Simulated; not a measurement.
**Pd3PtSe8 (P-3m1)**

These are results of an electronic-structure code, DFT PBE, scalar-relativistic, plane waves, PAW, not measurements.

Settings: cutoff 420 eV, Γ-centred mesh 6×6×8 on the computed 12-atom cell, Gaussian smearing of 0.10 eV; no spin polarisation.

The structure is relaxed at this level of theory with its symmetry kept, and needn't be the ground state of this composition.

```xyz
12
Lattice="7.6012 0.0000 0.0000 -3.8006 6.5829 0.0000 0.0000 0.0000 5.0084" Properties=species:S:1:pos:R:3 pbc="T T T"
Pd    3.8006    0.0000    0.0000
Pd    1.9003    3.2914    0.0000
Pd   -1.9003    3.2914    0.0000
Pt    0.0000    0.0000    0.0000
Se    5.7206    1.0858    3.7081
Se    3.8006    4.4113    3.7081
Se    1.8806    1.0858    3.7081
Se    0.0000    4.3886    3.7496
Se    3.8006    2.1943    1.2588
Se    1.9200    5.4971    1.3003
Se    0.0000    2.1716    1.3003
Se   -1.9200    5.4971    1.3003
```

Q: Formation energy from the elements' standard states (uncorrected)?

A: -0.305 eV/atom.

Q: Kohn–Sham band gap?

A: none (metal).

Q: Density of states at the Fermi level?

A: 5.3 states/eV per cell.

Q: Orbital (Löwdin) character within 0.5 eV of the Fermi level?

A: Se 4p 69 %, Pd 4d 20 %.

Spin-orbit coupling is left out, which matters for the bands of heavy elements. The cell holds layers, chains or molecules and no dispersion correction was added, so their binding is poorly described.

The cell was found from a structure generator's guess, not taken from experiment. Löwdin shares on free-atom orbitals overweight diffuse shells.

Wall times with 12 atoms in the input, where recorded: PBE cell relaxation, 16 s; PBE single point, 29 s. They ran on 4 threads of AMD EPYC 9R45 (Zen 5). Launch command: `dft run input.yaml --threads 4 --pin off --max-ram 8192MiB --backend cpu --events-out ev --progress --plain --runs-dir out`. Each time covers all that its run computed. The hosts were shared with other jobs. The program was a development build.
